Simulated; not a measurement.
**5 guesses for Ir4W and where they end**

Method: DFT PBE, scalar-relativistic, plane waves, PAW. All cells share a 420 eV cutoff and Γ-centred k meshes spaced about 0.3 Å⁻¹ or finer (0.25 for metals, 2π included). No spin polarisation in the final relaxations.

Each guess was relaxed in cell and atoms at zero pressure, within the symmetry of its start. All energies are static (0 K, no zero-point motion). Coordination counts all near atoms (those within 1.25 times the shortest distance at each site; a plus sign parts nearer from farther groups; a slash parts the counts of unlike sites).

```
guess    made from  start group  V start (Å³/atom)  end group  V end (Å³/atom)  coordination at the end  gap on mesh (eV)  E over the lowest end (meV/atom)
    1  random cell       P4/nmm               17.7     P4/nmm             17.5            Ir 6/7/8, W 8                 0                                90
    2  random cell       P4/mmm               16.1     P4/mmm             17.5               Ir 6, W 10                 0                                 0
    3  random cell         Cmmm               16.3          ?                ?                        ?                 ?                                 ?
    4  random cell       P6/mmm               14.7     P6/mmm             17.2             Ir 4+4, W 12                 0                                59
    5  random cell       P4/mmm               17.5     P4/mmm             16.9       Ir 1+5/9+4, W 10+4                 0                               101
```

Guess 3 as it starts:

Space group Cmmm (No. 65). a = 4.718 Å, b = 6.332 Å, c = 5.461 Å, α = 90.00°, β = 90.00°, γ = 90.00°
```
atom  site  symmetry       x       y       z
  Ir    8m       ..2  0.2500  0.2500  0.2740
   W    2d       mmm  0.0000  0.0000  0.5000
```

Question: Predict the end of this guess and its energy over the lowest end.

Answer: It ends in space group P4/mmm (No. 123), with a = 3.833 Å, c = 5.967 Å, 17.5 Å³/atom and no gap. It lies 89 meV/atom over the lowest end, above guess 4 and within the noise of guess 1. Counting all near atoms, this end has Ir 7, W 8 and the lowest (guess 2) has Ir 6, W 10.

Space group P4/mmm (No. 123). a = 3.833 Å, b = 3.833 Å, c = 5.967 Å, α = 90.00°, β = 90.00°, γ = 90.00°
| atom | site | symmetry | x | y | z |
| --- | --- | --- | --- | --- | --- |
| Ir | 4i | 2mm. | 0.0000 | 0.5000 | 0.2097 |
| W | 1b | 4/mmm | 0.0000 | 0.0000 | 0.5000 |

Formation energies are uncorrected and refer to the elements' standard structures at the same level.

Question: Is the lowest end bound against the elements?

Answer: No: its formation energy is +0.46 eV/atom. A positive value: parting into the elements would lower its energy.

For metals, differences of a few meV/atom aren't resolved. These runs have no spin–orbit coupling, which can matter for Ir and W. Cells relaxed within their symmetry can be saddle points. A lower structure may well exist outside this small set. Some candidate types were left out of the draw beforehand, so a known form may be missing.

Timing: 10 of the runs behind this (PBE cell relaxation; inputs of 5 to 10 atoms) took 16 s to 3 min of wall time each (median 56 s), on one thread of Intel Xeon Platinum 8375C (Ice Lake). Launch command: `dft run input.yaml --threads 1 --pin off --max-ram 2560MiB --backend cpu --events-out ev --progress --plain --runs-dir out`. The hosts were shared, and the program was a development build.
